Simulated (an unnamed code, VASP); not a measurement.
## Two plane-wave programs on ZnO

```
Zn O
1.0
     2.68821    0.00000    0.00000
     0.00000    2.68821    0.00000
     0.00000    0.00000    2.68821
Zn O
1 1
Direct
  0.01570 0.00825 0.01633
  0.51173 0.50795 0.51117
```

Change from the starting cell: atoms moved at random, drawn with an rms of 0.05 Å.

Alike in both runs: task single point; functional PBE; k mesh 10 × 10 × 10; occupations fermi-dirac, width 0.05 eV; no spin polarisation.

|  | VASP | unnamed code |
| --- | --- | --- |
| version | VASP 6.6.1 | unnamed code |
| potentials or method | VASP PAW PBE potentials, release 64 (Zn, O) | unnamed-code PAW |
| plane-wave cutoff (eV) | 520 | 420 |
| valence electrons in the cell | 18 | 18 |

VASP gave:

| Quantity | Value |
| --- | --- |
| gap on the k mesh at the Fermi level (eV) | none |
| pressure (GPa) | 0.6 |
| rms of the force components (eV/Å) | 0.007 |

**Question.** Which values does the unnamed code return?

**Answer.** gap on the k mesh at the Fermi level (eV): none; pressure (GPa): -0.1; rms of the force components (eV/Å): 0.009.

Atom by atom the forces differ by 0.002 eV/Å (rms over components). A gap of «none» marks a metal or a gap that the smearing closes. The functional is the same, so the differences come from potentials, cutoffs and numerics.

Caveats: the pressure holds a Pulay correction of +0.7 GPa for the finite cutoff (unnamed code).

Cost of the runs:

|  | VASP | unnamed code |
| --- | --- | --- |
| wall time | not given | 6.9 s |
| run on | 1 core | 1 thread |
| processor | Intel Xeon Platinum 8488C (Sapphire Rapids) | Intel Xeon at 2.3 GHz |
| launch command | `mpirun -np 1 vasp_std > vasp.out` | `dft run input.yaml --threads 1 --pin off --max-ram 3584MiB --backend cpu --events-out ev --progress --plain --runs-dir out` |

Each run was timed once on a shared host, so it is rough. A time includes anything else that the run computed. The unnamed code was a development build.
